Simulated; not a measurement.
# Be₂CdO₃: competing structures

The calculation used an electronic-structure code, DFT PBE, scalar-relativistic, plane waves, PAW. All cells share a 420 eV cutoff and Γ-centred k meshes spaced at most about 0.3 Å⁻¹ (about 0.25 or finer for metals, 2π included). No spin polarisation.

Formation energies are uncorrected and refer to the elements' standard structures at the same level (O₂ as a molecule).

Temperature and zero-point effects are left out. Only the structures computed here compete, so a lower one can exist. Weakly bound directions are ill-defined at this level, which has no dispersion term (P4/mmm at 13.8 Å³/atom, P6/mmm), and this can change margins and order among such cells. Kohn–Sham gaps at this level usually fall short of measured ones. The zero gap of P4/mmm at 13.8 Å³/atom, P6/mmm may come from the functional, which often closes small gaps.

Invented guesses were relaxed alike, and ends that match in structure were merged. ΔE counts from the first row. Coordination counts O atoms around Be and Cd (those within 1.25 times the shortest such distance or 1.15 times the sum of covalent radii, 1.27 where that leaves under three; a plus sign parts nearer from farther groups; the shortest distance is added where it exceeds 1.18 times the sum of covalent radii). The ends were matched against large subsets of the Crystallography Open Database and the Materials Project, so a missing match doesn't prove that a structure is unreported.

| # | reached from | type and space group | atoms | Å³/atom | coordination | ΔE (meV/atom) | gap on mesh (eV) | in databases |
| --- | --- | --- | --- | --- | --- | --- | --- | --- |
| 1 | a cell proposed by chemical analogy | Cmc2_1 (No. 36) | 12 | 9.3 | Be 4, Cd 4+1 | 0 | 2.00 | no match |
| 2 | a cell proposed by chemical analogy | P3m1 (No. 156) | 6 | 9.7 | Be 1+3, Cd 4 | 251 | 0.77 | no match |
| 3 | a cell proposed by chemical analogy | Cmcm (No. 63) | 12 | 9.9 | Be 4, Cd 2+6 | 283 | 1.57 | no match |
| 4 | ErB2Ir3 type (C2/m), changed on relaxing | Cmmm (No. 65) | 6 | 9.6 | Be 2+2, Cd 4 | 375 | 0.00 | no match |
| 5 | Li3MnAs2 type (P-4m2), changed on relaxing | P4/mmm (No. 123) | 6 | 13.8 | Be 4, Cd 4 | 465 | 0.00 | no match |
| 6 | CsAu3S2 type (P-3m1), changed on relaxing | P6/mmm (No. 191) | 6 | 12.1 | Be 3, Cd 12 from 3.0 Å | 510 | 0.00 | no match |
| 7 | Zr2V3Fe type (R-3m) | R-3m (No. 166) | 6 | 15.1 | Be 3, Cd 6 | 542 | 0.00 | no match |
| 8 | MgSc3Ru2 type (P4/mmm) | P4/mmm (No. 123) | 6 | 8.8 | Be 8 from 2.1 Å, Cd 8 | 1475 | 0.00 | no match |

The lowest: Space group Cmc2_1 (No. 36), orthorhombic, a = 9.094 Å, b = 5.190 Å, c = 4.727 Å. Around Be lie 4 O at 1.66–1.72 Å; around Cd lie 4 O at 2.23–2.30 Å and 1 O at 2.51 Å; O on a site of symmetry 1 has 3 Be at 1.66–1.68 Å and 1 Cd at 2.23 Å; O on a site of symmetry m has 2 Be at 1.72 Å, 2 Cd at 2.26–2.30 Å and 1 Cd at 2.51 Å. Its energy over the elements is −2.107 eV/atom. Whether it is stable depends on the other phases of the system, which aren't compared here. An observed structure of this formula, if there is one, may be missing.

Space group Cmc2_1 (No. 36). a = 9.094 Å, b = 5.190 Å, c = 4.727 Å, α = 90.00°, β = 90.00°, γ = 90.00°
```csv
atom,site,symmetry,x,y,z
Be,8b,1,0.8202,0.3454,0.4964
Cd,4a,m..,0.0000,0.8112,0.5130
O,8b,1,0.7892,0.6300,0.6474
O,4a,m..,0.0000,0.2531,0.5397
```

The second: Space group P3m1 (No. 156), trigonal, a = 2.939 Å, c = 7.767 Å. Be on its first site has 1 O at 1.57 Å and 3 O at 1.79 Å; Be on its second site is surrounded by 1 O at 1.60 Å and 3 O at 1.78 Å; around Cd lie 4 O at 2.14–2.18 Å; O on its first site has 1 Be at 1.57 Å and 3 Cd at 2.14 Å; 2 more sites not described. Counting O atoms around Be and Cd, the first has Be 4, Cd 4+1 and the second has Be 1+3, Cd 4. Cells relaxed within their symmetry can be saddle points.

```
CELL_PARAMETERS angstrom
2.93934 0.00000 0.00000
-1.46967 2.54554 0.00000
0.00000 0.00000 7.76722
ATOMIC_POSITIONS crystal
Be 0.66667 0.33333 0.63391
Be 0.33333 0.66667 0.35468
Cd 0.00000 0.00000 0.00460
O 0.66667 0.33333 0.83656
O 0.33333 0.66667 0.56023
O 0.00000 0.00000 0.28503
```

Some candidate types were left out of the draw beforehand, so a known form may be missing.
